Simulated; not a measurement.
# EuZn (CsCl-type structure)

The computed numbers are results of PBE+U (U_eff = 6 eV on Eu 4f), scalar-relativistic (collinear spin) in a plane-wave PAW code at 420 eV, 3×6×6 k-mesh, Gaussian smearing of 0.05 eV; PAW files: the program's generated set soft_2.

```yaml
crystal:
  lattice:
    - [7.62445, 0.00000, 0.00000]
    - [0.00000, 3.81223, 0.00000]
    - [0.00000, 0.00000, 3.81223]
  atoms:
    - { symbol: Eu, position: [0.00000, 0.00000, 0.00000] }
    - { symbol: Zn, position: [0.25000, 0.50000, 0.50000] }
    - { symbol: Eu, position: [0.50000, 0.00000, 0.00000] }
    - { symbol: Zn, position: [0.75000, 0.50000, 0.50000] }
```

The start was a prototype's sites filled with these elements; the Crystallography Open Database holds the compound in this structure.

Starting moments: Eu 7.7 μB on each such atom, all parallel.

The run ends ferromagnetic, with site spin moments Eu 6.91 μB.

The cell above (space group Pm-3m at a tolerance of 0.05 Å) comes from a relaxation within its symmetry on a finer mesh. All atoms were then moved at random (spread 0.05 Å) and the cell was relaxed without symmetry.

Task: Is the structure a local minimum under this test?

Result: It returns: the energy ends within 0.1 meV/atom of the undisturbed cell and space group Pm-3m is found again (tolerance 0.05 Å). The test covers only distortions that fit this cell.

Spin–orbit coupling, which matters for such heavy elements, is left out. The run wasn't fully tested for a lower electronic state. Site moments are of spin, integrated over atomic spheres. Only parallel moments were tried, so the real magnetic order may be another. The k-mesh is coarse, so small energy differences aren't converged.

Wall times with 4 atoms in the input, where recorded: PBE+U single point, 1.8 min; PBE+U cell relaxation, 2.4 min. They ran on 2 threads of Arm Neoverse V2. Launch command: `dft run input.yaml --threads 2 --pin off --max-ram 2662MiB --backend cpu --events-out ev --progress --plain --runs-dir out`. Each time covers all that its run computed. The hosts were shared, and the program was a development build.
